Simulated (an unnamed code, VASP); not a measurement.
# Ni4N (N/Ni(111)) in two plane-wave programs

Aim: how closely do two programs agree when they are given the same cell, functional and k mesh? Of the first pair: The structure shown is the start of the unnamed-code relaxation below; VASP solves that cell, so the two are compared at the walk's first step.

Main program and level: unnamed code; plane waves, with VASP 6.6.1 beside it; PBE.

### Step 1. The starting structure

The cell holds 5 atoms: 4 Ni and 1 N. Cell: a = 2.489 Å, b = 2.489 Å, c = 25.466 Å, α = 90.0°, β = 90.0°, γ = 60.0°. Vacuum lies along c.

### Step 2. The unnamed code: relaxation, PBE

The unnamed code runs on its default PAW (the set named soft_2) files.

The two programs are compared at the cell with which this relaxation starts, whose forces are those of its first step.

Input file input.yaml:

```yaml
crystal:
  lattice:
    - [2.4890158698, 0.0, 0.0]
    - [1.2445079349, 2.1555509736, 0.0]
    - [0.0, 0.0, 25.4661806774]
  atoms:
    - { symbol: Ni, position: [0.0, 0.0, 0.3534098856], spin: 0.7 }
    - { symbol: Ni, position: [0.3333333333, 0.3333333333, 0.4332127022], spin: 0.72 }
    - { symbol: Ni, position: [0.6666666667, 0.6666666667, 0.51275018], spin: 0.72 }
    - { symbol: Ni, position: [0.0, 0.0, 0.5914890919], spin: 0.7 }
    - { symbol: "N", position: [0.3333333333, 0.3333333333, 0.6465901144] }
magnetization:
  spin_polarized: true
kpoints:
  mp_grid: { grid: [12, 12, 1] }
hamiltonian:
  xc: pbe
scf:
  occupations: { method: fermi_dirac, width: 0.1 }
  convergence: { dr2_threshold: 1.0e-08 }
efield:
  axis: 3
  dipole_correction: true
  ramp_position: 0.97
  ramp_width: 0.06
relax:
  f_tol: 0.02
  max_steps: 60
  constraints: [{ sites: [0, 1] }]
output:
  write_potential: true
  write_density: true
  volumetric_format: npy
```

Run with:

```
> dft run input.yaml --threads 4 --pin off --max-ram 16384MiB --backend cpu --events-out ev --progress --plain --runs-dir out
```

Numbers of over 12 decimals in the logs are rounded to 6 here.

What it wrote:

```text
Engine: dft, x86_64-unknown-linux-gnu
Pseudopotentials: kind: paw
Pseudopotential: Ni, paw, valence charge 18, recommended cutoff 420 eV (normal), Ni.paw
Pseudopotential: N, paw, valence charge 5, recommended cutoff 420 eV (normal), N.paw
Functional definition: PBE
  parameter kappa = 0.804
  parameter beta = 0.066725
  exchange = pbe_x(kappa = kappa, mu = beta*pi^2/3)
  correlation = pbe_c(beta = beta)
Crystal: 5 atoms, lattice volume = 136.631 Å³
Basis set: ecut = 420 eV, 2551 PW (Γ), exchange–correlation on 36×36×360 points (8 copies of the dense FFT grid, shifted against one another)
Bands: 48, of which v1, the nominal top of the filled ones, is band 39 counted from 1 (38 counted from 0)
Symmetry: 6 space group operations
k-points: 19 of 144 (time reversal used)
Non-local potential: Ni, projectors of the file, l = 0: 3, l = 1: 2, l = 2: 3, l = 3: 1
Non-local potential: N, projectors of the file, l = 0: 2, l = 1: 2, l = 2: 1
PAW form: soft (Blöchl's): semilocal exchange-correlation on the pseudo side does not see the compensation charge
PAW one-centre angular grid: Ni, 590 points (default); XC on 64 Gauss nodes
PAW one-centre angular grid: N, 110 points (default); XC on 64 Gauss nodes
Initial density: superposition of atomic densities (neutral atoms: chi_scale 0, normalization atom)
Starting moments: Σ|m| = 2.84 μB on 4 of 5 sites
Initial wavefunctions: pseudopotential atomic-orbital guess
Functional: x = pbe(κ = 0.804, μ = 0.219515), c = pbe(β = 0.066725)
SCF iter   1: F=—  HF=-23736.766447 eV  |F-HF|=—  |Δ(HF+E_count)|=         —  Δρ=3.98e-2 (↑2.98e-2 ↓3.98e-2)  dr2=7.50e0  dr2_m=2.08e-1  M=2.824 μB ∫|m|=3.023 μB  β_m=1.00  ethr=3.10e-3  p=-0.000 e·Å  D=-9.11e-7 V/Å  ΔV_dip=0.00 eV  dr2_dipole=1.85e0  V_vac-E_F(+/−)=7.40/7.40 eV  ⟨swp⟩=11.1  Hψ=9318  notcnv=0  defer=20
Mixer restart at iter 1: flushing history
efield: sawtooth ramp at fractional position 0.9700 (set: `efield.ramp_position`, or a place that a band, a saddle search or an elastic batch's reference lends), width 0.0600; the density the first Hamiltonian is built on has a dipole p = -0.000 e·Å; the dipole correction subtracts the counter field D = -9.11e-7 V/Å, which shifts the + side's vacuum level by +0.00 eV against the − side's; the planar-averaged density in the ramp window peaks in size at 8.1e-6 e/Å³
preconditioner: auto → LDOS  [metal: Δε(μ)=0.016 eV  Ē_g=7.569 eV  σ=0.100 eV  W_gap=0.04  n_scr=20 (ndim 8)  ℏωp=21.3 eV  f_vac=0.589  D(μ)=7.84/eV (n_scr^D=92)]
spin=Collinear: LDOS preconditioning applied to the charge; magnetization (m = ρ↑ − ρ↓) channel mixes plain (no charge-response kernel on spin).
SCF iter   2: F=—  HF=-23736.998057 eV  |F-HF|=—  |Δ(HF+E_count)|=   2.32e-1  Δρ=1.86e-2 (↑1.86e-2 ↓1.60e-2)  dr2=4.10e0  dr2_m=1.76e-2  M=2.713 μB ∫|m|=3.065 μB  β_m=0.33  ethr=3.10e-3  p=-0.022 e·Å  D=-2.89e-2 V/Å  ΔV_dip=0.74 eV  dr2_dipole=1.36e0  V_vac-E_F(+/−)=7.31/6.58 eV  ⟨swp⟩=3.0  Hψ=3108  notcnv=0  defer=32
density mixer auto → msr1: a metal under ldos (density of states about μ 3.42 of a free-electron gas's, 20 screened modes)
SCF iter   3: F=—  HF=-23738.332221 eV  |F-HF|=—  |Δ(HF+E_count)|=    1.33e0  Δρ=1.23e-2 (↑1.23e-2 ↓9.12e-3)  dr2=1.91e0  dr2_m=3.48e-2  M=2.603 μB ∫|m|=3.022 μB  β_m=0.41  ethr=3.10e-3  p=-0.040 e·Å  D=-5.26e-2 V/Å  ΔV_dip=1.34 eV  dr2_dipole=6.52e-1  V_vac-E_F(+/−)=7.33/5.99 eV  ⟨swp⟩=2.6  Hψ=2129  notcnv=0  defer=33
SCF iter   4: F=—  HF=-23739.406495 eV  |F-HF|=—  |Δ(HF+E_count)|=    1.07e0  Δρ=9.85e-3 (↑6.93e-3 ↓9.85e-3)  dr2=1.97e-1  dr2_m=8.14e-2  M=2.346 μB ∫|m|=2.857 μB  β_m=0.70  ethr=2.48e-3  p=-0.061 e·Å  D=-8.10e-2 V/Å  ΔV_dip=2.06 eV  dr2_dipole=6.48e-2  V_vac-E_F(+/−)=7.38/5.32 eV  ⟨swp⟩=2.2  Hψ=2353  notcnv=0  defer=40
SCF iter   5: F=—  HF=-23739.639557 eV  |F-HF|=—  |Δ(HF+E_count)|=         —  Δρ=1.62e-2 (↑1.07e-2 ↓1.62e-2)  dr2=9.61e-2  dr2_m=2.20e-1  M=1.776 μB ∫|m|=2.237 μB  β_m=0.70  ethr=2.56e-4  p=-0.068 e·Å  D=-8.96e-2 V/Å  ΔV_dip=2.28 eV  dr2_dipole=1.62e-2  V_vac-E_F(+/−)=7.42/5.14 eV  ⟨swp⟩=2.4  Hψ=2864  notcnv=0  defer=40
SCF iter   6: F=—  HF=-23739.612328 eV  |F-HF|=—  |Δ(HF+E_count)|=   2.72e-2  Δρ=6.19e-3 (↑5.03e-3 ↓6.19e-3)  dr2=3.83e-2  dr2_m=3.60e-2  M=1.789 μB ∫|m|=2.183 μB  β_m=0.85  ethr=1.25e-4  p=-0.063 e·Å  D=-8.35e-2 V/Å  ΔV_dip=2.13 eV  dr2_dipole=8.65e-3  V_vac-E_F(+/−)=7.35/5.22 eV  ⟨swp⟩=2.1  Hψ=2799  notcnv=0  defer=40
SCF iter   7: F=—  HF=-23739.642394 eV  |F-HF|=—  |Δ(HF+E_count)|=   3.01e-2  Δρ=5.09e-3 (↑5.09e-3 ↓2.81e-3)  dr2=1.26e-1  dr2_m=7.91e-3  M=1.638 μB ∫|m|=2.028 μB  β_m=0.64  ethr=4.98e-5  p=-0.070 e·Å  D=-9.24e-2 V/Å  ΔV_dip=2.35 eV  dr2_dipole=1.73e-2  V_vac-E_F(+/−)=7.40/5.04 eV  ⟨swp⟩=2.3  Hψ=3618  notcnv=0  defer=41
[...]
SCF iter  10: F=—  HF=-23740.238388 eV  |F-HF|=—  |Δ(HF+E_count)|=   5.54e-8  Δρ=2.26e-6 (↑2.26e-6 ↓1.04e-6)  dr2=4.25e-8  dr2_m=1.02e-9  M=1.719 μB ∫|m|=2.087 μB  β_m=0.61  ethr=4.30e-11  p=-0.070 e·Å  D=-9.31e-2 V/Å  ΔV_dip=2.37 eV  dr2_dipole=1.12e-8  V_vac-E_F(+/−)=7.45/5.08 eV  ⟨swp⟩=2.8  Hψ=3434  notcnv=0  defer=52
SCF iter  11: F=—  HF=-23740.238388 eV  |F-HF|=—  |Δ(HF+E_count)|=   6.68e-9  Δρ=1.38e-6 (↑1.32e-6 ↓1.38e-6)  dr2=1.63e-8  dr2_m=1.67e-9  M=1.719 μB ∫|m|=2.087 μB  β_m=0.64  ethr=4.30e-11  p=-0.070 e·Å  D=-9.31e-2 V/Å  ΔV_dip=2.37 eV  dr2_dipole=4.49e-9  V_vac-E_F(+/−)=7.45/5.08 eV  ⟨swp⟩=2.0  Hψ=2170  notcnv=0  defer=52
SCF iter  12: F=—  HF=-23740.238388 eV  |F-HF|=—  |Δ(HF+E_count)|=   9.03e-9  Δρ=9.43e-7 (↑3.60e-7 ↓9.43e-7)  dr2=2.65e-9  dr2_m=2.82e-10  M=1.719 μB ∫|m|=2.087 μB  β_m=0.66  ethr=2.12e-11  p=-0.070 e·Å  D=-9.31e-2 V/Å  ΔV_dip=2.37 eV  dr2_dipole=4.94e-10  V_vac-E_F(+/−)=7.45/5.08 eV  ⟨swp⟩=1.7  Hψ=2156  notcnv=0  defer=52
SCF iter  13: F=—  HF=-23740.238388 eV  |F-HF|=—  |Δ(HF+E_count)|=   2.20e-9  Δρ=1.46e-6 (↑6.93e-7 ↓1.46e-6)  dr2=1.29e-8  dr2_m=2.43e-10  M=1.719 μB ∫|m|=2.087 μB  β_m=0.71  ethr=3.44e-12  p=-0.070 e·Å  D=-9.31e-2 V/Å  ΔV_dip=2.37 eV  dr2_dipole=2.02e-9  V_vac-E_F(+/−)=7.45/5.08 eV  ⟨swp⟩=2.1  Hψ=2516  notcnv=0  defer=52
SCF iter  14: F=—  HF=-23740.238388 eV  |F-HF|=—  |Δ(HF+E_count)|=  8.69e-10  Δρ=1.32e-6 (↑5.83e-7 ↓1.32e-6)  dr2=1.14e-8  dr2_m=2.36e-10  M=1.719 μB ∫|m|=2.087 μB  β_m=0.65  ethr=3.44e-12  p=-0.070 e·Å  D=-9.31e-2 V/Å  ΔV_dip=2.37 eV  dr2_dipole=2.06e-9  V_vac-E_F(+/−)=7.45/5.08 eV  ⟨swp⟩=1.1  Hψ=1848  notcnv=0  defer=52
SCF iter  15: F=-23740.238388 eV  HF=-23740.238388 eV  |F-HF|=4.64e-9  |Δ(HF+E_count)|=  6.18e-11  Δρ=7.58e-7 (↑2.48e-7 ↓7.58e-7)  dr2=4.05e-9  dr2_m=9.93e-11  M=1.719 μB ∫|m|=2.087 μB  ethr=3.44e-12  p=-0.070 e·Å  D=-9.31e-2 V/Å  ΔV_dip=2.37 eV  dr2_dipole=9.00e-10  V_vac-E_F(+/−)=7.45/5.08 eV  ⟨swp⟩=6.9  Hψ=10467  notcnv=0
SCF 5 converged in 15 iterations: F = -23740.238388 eV  dr2 = 4.05e-9
relax step   5: F+E_penalty+E_count = -23740.23838784 eV  Δ(F+E_penalty+E_count) = -1.514e-3 eV  max|allowed force component| = 8.717e-3 eV/Å  Δτ_max = 0.0147 Å  (15 SCF iters, accepted)
NSCF: frozen V_eff on 19 k-points
the band table was solved once a step of the walk had ended and its energy, with any forces and stress, was formed, with the checks that follow a solve (9616 applications of the Hamiltonian). They found nothing against the state; the energy, forces and stress were not computed again (output.eigenvalues in the input reference)
WARN: The output density's exchange-correlation potential varies sharply where the density is thin. Do not read a vacuum level from v_tot or v_xc, or from such a field of the output density. On a cell that repeats whose density bears no net charge and no dipole along the vacuum's axis use v_es (v_loc + v_h of the components); under efield.dipole_correction with no amplitude use v_es + v_field, which holds any externa [...]
SCF converged after 15 iterations
Magnetization: 1.7189 μB (39.3595 up, 37.6405 down)
Absolute magnetization: 2.0985 μB (∫|ρ↑−ρ↓|, with the PAW one-centre terms)
Spin contamination: 0.0695 ħ² per cell (⟨S²⟩ above its minimum at these occupations)
Per-site moments (μB) at R_I (Å): [(0.705271, 1.026719), (0.676342, 1.023873), (0.498136, 1.023873), (-0.00382963, 0.746731), (-0.025790, 0.746731)]
Free energy (F): -23740.238388 eV
Harris-Foulkes:  -23740.238388 eV  (|F-HF|=4.64e-9)
Internal energy: -23740.038252 eV  (E = F + TS)
E sigma→0 (E₀):  -23740.138320 eV
Entropy (-TS):   -0.200135 eV (-40.027 meV/atom)
Fermi energy:    2.288375 eV
Dipole field:    D = -0.093117 V/Å  (p = -0.070310 e·Å, saw-weighted, corrected)
Work function:   Φ+ = 7.4536 eV   Φ− = 5.0823 eV
Levels:          The Fermi level and band energies are counted from a zero that moves with the ramp; work functions are not
--- Per-component energies (eV) ---
  E_band       = -2322.479287
  E_kinetic    = 1253.996268
  E_local      = -200380.774436  (includes V_loc(G=0)·N_el)
  E_nonlocal   = 2587.104644
  E_hartree    = 98422.522047
  E_xc         = -397.885871
  E_vxc        = -511.823985  (∫ρ·V_xc dr)
  E_paw        = -6642.174251  (= ΣΔE_a)
  E_vpaw       = -2113.257851  (= ΣTr[D̂ρ^β])
  E_aug_tail   = 0.002227  (compensation charges beyond the density's cutoff)
  E_efield     = 0.003274  (sawtooth field / dipole correction)
  E_vefield    = -2.764518  (∫n·V_field dr)
  E_ewald      = 81417.167845
  E_smearing   = -0.200135  (= −TS)
  E_closure    = -0.000000  (closes the sum)
  Σ components = -23740.238388   (vs F -23740.238388, Δ=0.00e0)
--- Forces (eV/Å), atoms counted from 1 ---
  atom   1  Ni     0.00000000     0.00000000     0.15453881
  atom   2  Ni    -0.00000000    -0.00000000    -0.15644251
  atom   3  Ni     0.00000000     0.00000000     0.00871672
  atom   4  Ni     0.00000000     0.00000000    -0.00198270
  atom   5  N     -0.00000000     0.00000000    -0.00481955
  max |Σ_I F_I| component: 1.08e-5 eV/Å
--- Band table (eV; the first three rows and the last of 38) ---
  k-point 0 ↑: bands = [... 35 lower, 1.0837, 1.3764, 1.3764, 1.6686, 1.6686, 1.7017, 2.2692, 5.2039, ... 5 higher]
  k-point 1 ↑: bands = [... 35 lower, 1.0470, 1.1331, 1.3799, 1.5497, 1.6728, 1.9642, 2.9702, 4.8975, ... 5 higher]
  k-point 2 ↑: bands = [... 35 lower, 1.0077, 1.0796, 1.3722, 1.6642, 1.6828, 2.4190, 3.9529, 4.4747, ... 5 higher]
  k-point 18 ↓: bands = [... 35 lower, 1.7963, 2.2968, 2.3615, 2.5883, 3.7728, 7.2698, 7.6090, 8.0197, ... 5 higher]
--- Relaxed structure (5 steps of the walk, 5 accepted, 0 SCFs on fresh bases) ---
  F+E_penalty+E_count = -23740.23838784 eV   max|allowed force component| = 8.717e-3 eV/Å
  atoms:
    - { symbol: Ni, position: [-1.4802973661453342e-17, -1.4802973661453342e-17, 0.3534098856] }
    - { symbol: Ni, position: [0.333333, 0.333333, 0.4332127022] }
    - { symbol: Ni, position: [0.666667, 0.666667, 0.512683] }
    - { symbol: Ni, position: [-8.932780145224787e-18, -1.2454896254961916e-17, 0.596860] }
    - { symbol: N, position: [0.333333, 0.333333, 0.640089] }
```

The job ended after 74 s (4 threads of Intel Xeon Platinum 8259CL at 2.50GHz (Skylake/Cascade Lake), shared host; peak memory 0.64 GiB).

Reading the cycles: dr2 is the Hartree energy of the density residual (eV), the measure of convergence; HF is the Harris–Foulkes estimate of the energy, which meets the free energy F at convergence.

(Part 1 of 3 ends here.)

[Lines on the potential files, build, host, timing and source positions are cut from VASP's logs without a mark.]

[Logs are printed without paths, hosts, clocks, repeated set-up lines and the standing remarks that a program may print on its own settings, such as how far it seeks lower states.]

[Hosts, paths, dates, database ids (printed as entryN), source tags and the programs' standing remarks are cut or masked in the printed files.]

[VASP runs that did not converge can be left out without a line of their own.]
